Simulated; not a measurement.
Molecular dynamics on a 2×2×1 supercell (16 atoms) of SiGe (ordering on diamond), relaxed with r2SCAN. Forces come from PBEsol: a Nosé-Hoover thermostat at fixed volume, 1700 K, steps of 3 fs. Classical nuclei, no spin polarisation; a few dozen steps show the first response, not equilibrium. The structure comes from a prototype and may be hypothetical.

```yaml
crystal:
  lattice:
    - [7.8505627015, 0.0, 0.0]
    - [0.0, 7.8611772464, 0.0]
    - [0.0, 0.0, 5.5368564562]
  atoms:
    - { symbol: Si, position: [0.375, 0.0, 0.8799877307] }
    - { symbol: Si, position: [0.125, 0.0, 0.1200122693] }
    - { symbol: Ge, position: [0.125, 0.25, 0.3693836834] }
    - { symbol: Ge, position: [0.375, 0.25, 0.6306163166] }
    - { symbol: Si, position: [0.375, 0.5, 0.8799877307] }
    - { symbol: Si, position: [0.125, 0.5, 0.1200122693] }
    - { symbol: Ge, position: [0.125, 0.75, 0.3693836834] }
    - { symbol: Ge, position: [0.375, 0.75, 0.6306163166] }
    - { symbol: Si, position: [0.875, 0.0, 0.8799877307] }
    - { symbol: Si, position: [0.625, 0.0, 0.1200122693] }
    - { symbol: Ge, position: [0.625, 0.25, 0.3693836834] }
    - { symbol: Ge, position: [0.875, 0.25, 0.6306163166] }
    - { symbol: Si, position: [0.875, 0.5, 0.8799877307] }
    - { symbol: Si, position: [0.625, 0.5, 0.1200122693] }
    - { symbol: Ge, position: [0.625, 0.75, 0.3693836834] }
    - { symbol: Ge, position: [0.875, 0.75, 0.6306163166] }
kpoints:
  mp_grid: { grid: [2, 2, 2] }
hamiltonian:
  xc: pbesol
scf:
  occupations: { method: fermi_dirac, width: 0.146 }
md:
  ensemble: nvt_nose_hoover
  temperature: 1700
  timestep: 3.0
  n_steps: 40
  initial_velocities: maxwell_boltzmann
  seed: 894
```

Command: `dft run input.yaml --threads 4 --pin off --max-ram 3686MiB --backend cpu --events-out ev --progress --plain --runs-dir out`. It took 120 s on 4 threads of Arm Neoverse V2, on a shared host; peak host memory 1.2 GiB.

**Question.** How do temperature and energy develop?

**Answer.** The temperature starts at 1700 K, is lowest at step 8 (555 K, 24 fs) and ends at 922 K. The thermostat hasn't had time to restore it. The atoms start on their lattice sites with kinetic energy alone, so much of it first passes into potential energy. By the last step the atoms have moved 0.32 Å in the root mean square, the drift of the whole cell taken out, 0.55 Å at most.
```csv
step,t (fs),T (K),free energy F from step 0 (meV/atom),kinetic energy (meV/atom),largest force (eV/Å)
0,0,1700,0.0,206.0,0.09
1,3,1652,5.9,200.2,0.89
2,6,1523,21.7,184.5,1.70
3,9,1332,45.1,161.4,2.45
4,12,1111,72.3,134.6,3.10
5,15,893,99.0,108.3,3.61
6,18,714,121.2,86.5,3.93
7,21,598,135.6,72.4,4.03
8,24,555,141.0,67.3,4.09
9,27,584,137.8,70.7,4.20
10,30,665,128.2,80.6,4.14
11,33,775,115.4,94.0,3.92
12,36,886,102.7,107.4,3.57
13,39,975,93.0,118.1,3.13
14,42,1025,88.2,124.2,2.64
15,45,1033,88.7,125.2,2.14
16,48,1005,93.8,121.8,1.74
17,51,955,101.6,115.7,2.13
18,54,899,110.0,109.0,2.37
19,57,851,117.5,103.1,2.55
20,60,817,123.2,99.0,2.64
21,63,797,127.2,96.6,2.62
22,66,786,130.2,95.3,2.49
23,69,778,133.1,94.2,2.73
24,72,767,136.2,92.9,2.93
25,75,752,139.9,91.1,3.00
26,78,735,143.9,89.0,2.93
27,81,716,148.1,86.8,2.76
28,84,699,152.1,84.7,2.54
29,87,685,155.7,83.0,2.37
30,90,675,158.8,81.8,2.26
31,93,673,160.9,81.6,2.35
32,96,680,162.0,82.4,2.47
33,99,696,161.9,84.4,2.53
34,102,721,160.9,87.3,2.54
35,105,751,159.1,91.0,2.49
36,108,785,157.1,95.1,2.35
37,111,820,154.9,99.3,2.15
38,114,854,152.7,103.5,2.19
39,117,888,150.7,107.7,2.46
40,120,922,148.7,111.7,2.60
```

Positions (Å) and forces (eV/Å) at step 40:
```
Si   2.652  -0.470   4.970    -0.394   1.146   0.413
Si   0.609   0.057   0.757     1.479  -0.877   0.192
Ge   1.066   2.082   1.845     0.723   0.914   0.473
Ge   2.983   1.637   3.803    -0.321   1.103  -1.231
Si   2.830   3.943   4.809    -0.905  -1.368   0.591
Si   0.774   4.357   0.572     0.615  -1.385  -0.110
Ge   1.050   6.009   2.341    -0.238   0.340  -1.153
Ge   3.274   5.727   3.400    -1.650   0.189   0.417
Si   6.727   0.156   4.806    -0.975  -2.361   0.505
Si   4.644   0.283   0.446     0.491  -0.657   0.446
Ge   4.923   1.993   2.095    -0.731   0.311   0.309
Ge   7.039   1.883   3.415    -0.044   1.345  -1.209
Si   6.700   3.851   4.729    -0.355  -0.115   1.441
Si   4.683   3.969   0.634     1.146   0.240   0.362
Ge   4.920   6.125   1.880     1.753  -0.195  -1.298
Ge   6.837   5.825   3.533    -0.594   1.370  -0.147
```
